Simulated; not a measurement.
## Run, Li₃Sb

Input file of the program:

```yaml
crystal:
  lattice:
    - [2.766587, 4.79187, 0.0]
    - [-2.766587, 4.79187, 0.0]
    - [0.0, -3.19458, 5.15345]
  atoms:
    - { symbol: Sb, position: [0.182, 0.182, 0.546] }
    - { symbol: Sb, position: [0.818, 0.818, 0.454] }
    - { symbol: Li, position: [0.422, 0.0785, 0.2415] }
    - { symbol: Li, position: [0.741, 0.422, 0.2415] }
    - { symbol: Li, position: [0.0785, 0.741, 0.2415] }
    - { symbol: Li, position: [0.578, 0.9215, 0.7585] }
    - { symbol: Li, position: [0.259, 0.578, 0.7585] }
    - { symbol: Li, position: [0.9215, 0.259, 0.7585] }
  symmetry: { tolerance: 0.0003 }
kpoints:
  mp_grid: { grid: [6, 6, 6], shift: [0, 0, 0] }
  band_path:
    path:
      - [0.0, 0.0, 0.0]
      - [0.0, 0.0, -0.5]
      - [0.26928909, -0.26928909, -0.5]
      - [0.46142182, -0.26928909, -0.23071091]
      - [0.0, -0.5, 0.0]
      - [0.0, 0.0, 0.0]
      - [0.36535545, -0.36535545, 0.0]
      - [0.36535545, -0.26928909, -0.36535545]
      - [0.5, 0.0, -0.5]
      - [0.0, 0.0, 0.0]
    npoints: 6
magnetization:
  spin_polarized: false
scf:
  occupations: { method: fermi_dirac }
  lower_state_search: "off"
  max_iter: 200
hamiltonian:
  pseudopotentials: { kind: paw }
  xc: r2scan
basis:
  ecutwfc: 500
  fft_grid_basis: typed
output:
  forces: true
  stress: true
  eigenvalues: true
  bader: true
  populations: true
  elf: true
  write_potential: true
  volumetric_format: npy
  dos:
    e_range: [-12, 8]
    de: 0.05
    projected: { site_lists: { Li: [Li], Sb: [Sb] } }
checkpoint:
  read: saved_state
```

The run starts from an earlier solution of this cell. 

Excerpt of what it printed:

```
Free energy (F): -14225.0247 eV
Harris-Foulkes:  -14225.0247 eV  (|F-HF|=1.44e-8)
Internal energy: -14224.9290 eV  (E = F + TS)
E sigma→0 (E₀):  -14224.9769 eV
Entropy (-TS):   -0.0957 eV (-11.959 meV/atom)
Fermi energy:    6.3083 eV
--- Per-component energies (eV) ---
  E_band       = -951.1961
  E_kinetic    = 569.1709
  E_local      = -5068.5062  (includes V_loc(G=0)·N_el)
  E_nonlocal   = 530.5150
  E_hartree    = 2207.5087
  E_xc         = -324.9377
  E_vxc        = -306.2869  (∫ρ·V_xc dr)
  E_paw        = -9336.2491  (= ΣΔE_a)
  E_vpaw       = -1111.2145  (= ΣTr[D̂ρ^β])
  E_aug_tail   = -0.0006  (compensation charges beyond the density's cutoff)
  E_vtau       = 20.1050  (kinetic-family band-sum trace: ∫τ·v_τ [+ j·A + Jᵃ·Aᵃ] dr)
  E_ewald      = -2803.4420
  E_core_change = 1.0121  (= ΣΔE_core)
  E_smearing   = -0.0957  (= −TS)
--- Forces (eV/Å), atoms counted from 1 ---
  atom   1  Sb     0.0000     0.0000    -3.7481
  atom   2  Sb     0.0000     0.0000     3.7481
  atom   3  Li    -2.6527     0.2686    -2.1167
  atom   4  Li     1.0937    -2.4317    -2.1167
  atom   5  Li     1.5590     2.1630    -2.1167
  atom   6  Li     2.6527    -0.2686     2.1167
  atom   7  Li    -1.0937     2.4317     2.1167
  atom   8  Li    -1.5590    -2.1630     2.1167
--- Stress (GPa, compression-positive) ---
       26.7129       0.0000       0.0000
        0.0000      26.7129       0.0000
        0.0000       0.0000      18.0609
  P = ⅓ Tr σ = 23.8289 GPa (238.289 kbar)
--- Löwdin populations: 8 sites ---
  site symbol       q [e]
     0     Sb     16.2683
     1     Sb     16.2683
     2     Li      2.4654
     3     Li      2.4654
     4     Li      2.4654
     5     Li      2.4654
     6     Li      2.4654
     7     Li      2.4654
  spilling = 0.0140 (of n_electrons = 48.0000)
--- Bader charges: 8 sites ---
  site symbol  charge [e]  shift [e]
     0     Sb     -2.4355     0.0036
     1     Sb     -2.4354     0.0036
     2     Li      0.8118     0.0012
     3     Li      0.8118     0.0012
     4     Li      0.8118     0.0012
     5     Li      0.8118     0.0012
     6     Li      0.8118     0.0012
     7     Li      0.8118     0.0012
```

Origin: a known structure type with other elements, at an estimated volume, so it need not be a known compound. Caveats: atoms or cell far from equilibrium.

The run behind this (8 atoms in its input) took 2.6 min of wall time on one thread (processor not recorded). The program was a development build.
